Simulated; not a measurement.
Computed with DFT PBE, scalar-relativistic, plane waves, PAW, and for the lanthanide a 4f-in-core norm-conserving potential. Settings: cutoff 630 eV, Γ-centred meshes spaced at most about 0.3 Å⁻¹, and about 0.25 Å⁻¹ or finer for metals (2π included), Gaussian smearing. No spin polarisation.

Temperature and zero-point effects are left out.

Compare these two cells of Dy₃C, each relaxed at this level.

1.

```
CELL_PARAMETERS angstrom
6.27842 0.00000 0.00000
-3.13921 5.43727 0.00000
0.00000 0.00000 6.15257
ATOMIC_POSITIONS crystal
Dy 0.29969 0.00000 0.75000
Dy 0.00000 0.29969 0.75000
Dy 0.70031 0.70031 0.75000
Dy 0.70031 0.00000 0.25000
Dy 0.00000 0.70031 0.25000
Dy 0.29969 0.29969 0.25000
C 0.00000 0.00000 0.00000
C 0.00000 0.00000 0.50000
```

2.

```
CELL_PARAMETERS angstrom
-1.80859 1.80859 7.35242
1.80859 -1.80859 7.35242
1.80859 1.80859 -7.35242
ATOMIC_POSITIONS crystal
Dy 0.16299 0.16299 0.00000
Dy 0.83701 0.83701 0.00000
Dy 0.50000 0.50000 0.00000
C 0.00000 0.00000 0.00000
```

Question: Which is lower in energy, and by how much?

Answer: Cell 2 is lower, by 25 meV/atom. Cell 1 has space group P6_3/mcm (No. 193), 26.3 Å³/atom and no gap on its mesh; cell 2 has space group I4/mmm (No. 139), 24.0 Å³/atom and no gap. The denser one is the lower, and pressure would at first widen the difference. In cell 1, Dy is surrounded by 2 C at 2.43 Å, 2 Dy at 3.26 Å, 4 Dy at 3.61 Å and 6 Dy at 3.82–3.97 Å; C is surrounded by 6 Dy at 2.43 Å and 2 C at 3.08 Å. In cell 2, around Dy on a site of symmetry 4mm lie 1 C at 2.40 Å and 12 Dy at 3.51–3.62 Å; around Dy on a site of symmetry 4/mmm lie 4 C at 2.56 Å and 12 Dy at 3.51–3.62 Å; C has 2 Dy at 2.40 Å and 4 Dy at 2.56 Å. Both come from invented guesses.

The k mesh leaves some 4 meV/atom of noise in the energy of each metallic cell. In I4/mmm an odd number of valence electrons (the lanthanide is held trivalent, its 4f shell in the core) allows no gap without spin; another valence of the lanthanide, a larger cell or a magnetic state could open one. Cells relaxed within their symmetry can be saddle points.

The lanthanide is trivalent by construction, without f bands, f moments or other valences.
